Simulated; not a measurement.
CdSiN₂, ordered on the zincblende lattice (R3m) with 4 atoms a cell, relaxed with r2SCAN. It is trigonal, R3m (No. 160); conventional cell a = 3.128 Å, c = 17.175 Å, 12.13 Å³ an atom. Cd is surrounded by 4 N at 2.15–2.30 Å; Si is surrounded by 4 N at 1.62–1.92 Å; N is surrounded by 1 Si at 1.62 Å and 3 Cd at 2.15 Å; N is surrounded by 3 Si at 1.92 Å and 1 Cd at 2.30 Å.

The axes x, y and z are those of this cell:
```
Cd Si N
1.0
     1.56391    0.90292    5.72500
    -1.56391    0.90292    5.72500
     0.00000   -1.80584    5.72500
Cd Si N
1 1 2
Cartesian
  1.5639 0.9029 5.6684
  0.0000 0.0000 8.4555
  0.0000 0.0000 6.8355
  0.0000 0.0000 14.8219
```

Unstrained: The HSE06 gap is direct at Γ: 0.630 eV. Meshes: HSE06 6×6×6. Strains are changes of length per length, and xy shears are angles. After each strain the atoms were relaxed again with r2SCAN within the symmetry that the strain leaves, so tilts or polar shifts that break it weren't tested; points keep the names that they have in the unstrained zone. These are computed values for a spin-unpolarised cell that may be hypothetical; none is a measurement.

**Question.** Estimate what epitaxial +3.0 % in the xy plane, free normal strain -1.39 % does to the gap.

**Answer.** HSE06: the gap goes from 0.630 to 0.571 eV (-0.059 eV).

**Question.** Estimate what xy shear, engineering strain (angle) +1.5 % does to the gap.

**Answer.** HSE06: the gap goes from 0.630 to 0.600 eV (-0.030 eV).

**Question.** Estimate what uniaxial -1.0 % along x, other directions held does to the gap.

**Answer.** HSE06: the gap goes from 0.630 to 0.622 eV (-0.008 eV).

**Question.** Estimate what uniaxial -2.0 % along z, other directions held does to the gap.

**Answer.** HSE06: the gap goes from 0.630 to 0.798 eV (+0.168 eV).

Spin-orbit coupling is left out.

Timing: 5 timed runs behind this (HSE06 single point; inputs of 4 atoms) needed 2.1 to 4.2 min of wall time each (median 2.2 min), on 2 threads of Arm Neoverse V2. Launch command: `dft run input.yaml --threads 2 --pin off --max-ram 2211MiB --backend cpu --events-out ev --progress --plain --runs-dir out`. The hosts were shared, and the program was a development build.
